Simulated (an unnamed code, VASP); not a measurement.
**Two plane-wave programs on TePt**

```xyz
2
Lattice="0.0000 3.2012 3.2012 3.2012 0.0000 3.2012 3.2012 3.2012 0.0000" Properties=species:S:1:pos:R:3 pbc="T T T"
Pt    0.0000    0.0000    0.0000
Te    1.6006    1.6006    1.6006
```

Change from the starting cell: volume scaled by 0.96.

Alike in both runs: task single point; functional PBE; k mesh 7 × 7 × 7; occupations fermi-dirac, width 0.05 eV; no spin polarisation.

```csv
,VASP,unnamed code
version,VASP 6.6.1,unnamed code
potentials or method,"VASP PAW PBE potentials, release 64 (Pt, Te)",unnamed-code PAW
plane-wave cutoff (eV),520,420
valence electrons in the cell,16,34
```

The unnamed code gave:

* gap on the k mesh at the Fermi level (eV): none
* pressure (GPa): -9.5

**Question.** Estimate VASP's values.

**Answer.** gap on the k mesh at the Fermi level (eV): none; pressure (GPa): -9.6.

A gap of «none» marks a metal or a gap that the smearing closes. The functional is the same, so the differences come from potentials, cutoffs and numerics. The two sets of potentials don't hold the same shells in valence.

The runs have no spin-orbit coupling, so splittings on Pt, Te are missing.

Cost of the runs:

|  | VASP | unnamed code |
| --- | --- | --- |
| wall time | not given | 1.6 s |
| run on | 1 core | 1 thread |
| processor | Intel Xeon 6975P-C (Granite Rapids) | Intel Xeon at 2.3 GHz |
| launch command | `mpirun -np 1 vasp_std > vasp.out` | `dft run input.yaml --threads 1 --pin off --max-ram 3584MiB --backend cpu --events-out ev --progress --plain --runs-dir out` |

Each run was timed once on a host shared with other jobs, which can slow it. A time includes anything else that the run computed. The unnamed code was a development build. These times show the scale of the cost.
